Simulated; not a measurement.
Theory: DFT PBE, scalar-relativistic, plane waves, PAW. All cells share a 420 eV cutoff and Γ-centred k meshes spaced at most about 0.3 Å⁻¹ (about 0.25 or finer for metals, 2π included). No spin polarisation in the final relaxations.

These are static total energies at zero pressure.

Two forms of Ga2TeO2 were relaxed alike.

A.

```cif
data_structure
_symmetry_space_group_name_H-M 'I4/mmm'
_symmetry_Int_Tables_number 139
_cell_length_a 6.1503
_cell_length_b 6.1503
_cell_length_c 7.1447
_cell_angle_alpha 90.000
_cell_angle_beta 90.000
_cell_angle_gamma 90.000
_cell_volume 270.26
loop_
_atom_site_label
_atom_site_type_symbol
_atom_site_symmetry_multiplicity
_atom_site_Wyckoff_symbol
_atom_site_fract_x
_atom_site_fract_y
_atom_site_fract_z
_atom_site_occupancy
Ga1 Ga 4 d 0.00000 0.50000 0.25000 1
Te1 Te 2 b 0.00000 0.00000 0.50000 1
O1 O 4 c 0.00000 0.50000 0.00000 1
```

B.

```cif
data_structure
_symmetry_space_group_name_H-M 'P-3m1'
_symmetry_Int_Tables_number 164
_cell_length_a 3.6692
_cell_length_b 3.6692
_cell_length_c 7.3290
_cell_angle_alpha 90.000
_cell_angle_beta 90.000
_cell_angle_gamma 120.000
_cell_volume 85.45
loop_
_atom_site_label
_atom_site_type_symbol
_atom_site_symmetry_multiplicity
_atom_site_Wyckoff_symbol
_atom_site_fract_x
_atom_site_fract_y
_atom_site_fract_z
_atom_site_occupancy
Ga1 Ga 2 d 0.66667 0.33333 0.36331 1
Te1 Te 1 a 0.00000 0.00000 0.00000 1
O1 O 2 d 0.66667 0.33333 0.85646 1
```

**Question.** Which would you expect to be lower, and how large is the difference?

**Answer.** A is lower, by 59 meV/atom. A has space group I4/mmm (No. 139), 27.0 Å³/atom and no gap on its mesh; B has space group P-3m1 (No. 164), 17.1 Å³/atom and no gap. The shortest distance is 1.79 Å (Ga–O) in A and 2.37 Å (Te–O) in B. In A, Ga has 2 O at 1.79 Å, 4 Te at 3.56 Å and 2 Ga at 3.57 Å; around Te lie 4 O at 3.08 Å and 8 Ga at 3.56 Å; O has 2 Ga at 1.79 Å and 2 Te at 3.08 Å. In B, Ga is surrounded by 3 O at 2.66 Å, 3 Ga at 2.92 Å and 3 Te at 3.40 Å; Te is surrounded by 6 O at 2.37 Å; O has 3 Te at 2.37 Å, 3 Ga at 2.66 Å and 3 O at 2.99 Å. Both come from invented guesses. A third cell relaxed alike, in P6_3/mmc, lies 0.61 eV/atom below the lower of the two.

Weakly bound directions are ill-defined at this level, which has no dispersion term (I4/mmm), and this can change margins and order among such cells. Spin–orbit coupling, which can matter for Te, is left out. The zero gap of P-3m1 may come from the functional, which often closes small gaps, or the cell may be a true semimetal. Cells relaxed within their symmetry can be saddle points.

Run times: 3 of the runs behind this (PBE cell relaxation; inputs of 5 to 10 atoms) took 76 s to 3.6 min of wall time each, on one thread of Arm Neoverse V2. Launch command: `dft run input.yaml --threads 1 --pin off --max-ram 2560MiB --backend cpu --events-out ev --progress --plain --runs-dir out`. The hosts were shared, so the times are rough. The program was a development build.
